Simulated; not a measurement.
All numbers below come from DFT PBE, scalar-relativistic, plane waves, PAW. All cells share a 420 eV cutoff and Γ-centred k meshes spaced at most about 0.3 Å⁻¹ (about 0.25 or finer for metals, 2π included). No spin polarisation.

Temperature and zero-point effects are left out.

Question: Order these relaxed structures of ZnCd3Te2 by energy, lowest first, with the energy over the lowest of them.
A.

Space group P6/mmm (No. 191). a = 7.445 Å, b = 7.445 Å, c = 4.273 Å, α = 90.00°, β = 90.00°, γ = 120.00°
| atom | site | symmetry | x | y | z |
| --- | --- | --- | --- | --- | --- |
| Zn | 1b | 6/mmm | 0.0000 | 0.0000 | 0.5000 |
| Cd | 3g | mmm | 0.5000 | 0.0000 | 0.5000 |
| Te | 2c | -6m2 | 0.3333 | 0.6667 | 0.0000 |

B.

Space group R-3m:H (No. 166). a = 10.666 Å, b = 10.666 Å, c = 8.638 Å, α = 90.00°, β = 90.00°, γ = 120.00°
| atom | site | symmetry | x | y | z |
| --- | --- | --- | --- | --- | --- |
| Zn | 3b | -3m | 0.0000 | 0.0000 | 0.5000 |
| Cd | 9d | .2/m | 0.8333 | 0.1667 | 0.1667 |
| Te | 6c | 3m | 0.0000 | 0.0000 | 0.7864 |

C.

Space group P6/mmm (No. 191). a = 7.521 Å, b = 7.521 Å, c = 4.238 Å, α = 90.00°, β = 90.00°, γ = 120.00°
```csv
atom,site,symmetry,x,y,z
Zn,1b,6/mmm,0.0000,0.0000,0.5000
Cd,3f,mmm,0.5000,0.0000,0.0000
Te,2d,-6m2,0.6667,0.3333,0.5000
```

Answer: A (0 meV/atom), C (19 meV/atom), B (216 meV/atom). Counting Te atoms around Cd and Zn (those within 1.25 times the shortest such distance or 1.15 times the sum of covalent radii, 1.27 where that leaves under three; the shortest distance is added where it exceeds 1.18 times the sum of covalent radii): A has Zn 12 from 4.8 Å, Cd 4; C has Zn 6 from 4.3 Å, Cd 4; B has Zn 2, Cd 2. All come from invented guesses. Even the lowest of the cells shown lies +0.07 eV/atom against the elements.

The k mesh leaves some 4 meV/atom of noise in the energy of each metallic cell. These runs have no spin–orbit coupling, which can matter for Te. Zn atoms have no neighbour within bonding distance in P6/mmm at 34.6 Å³/atom, so such a cell has in effect fallen apart. Cells relaxed within their symmetry can be saddle points. Some candidate types were left out of the draw beforehand, so a known form may be missing.
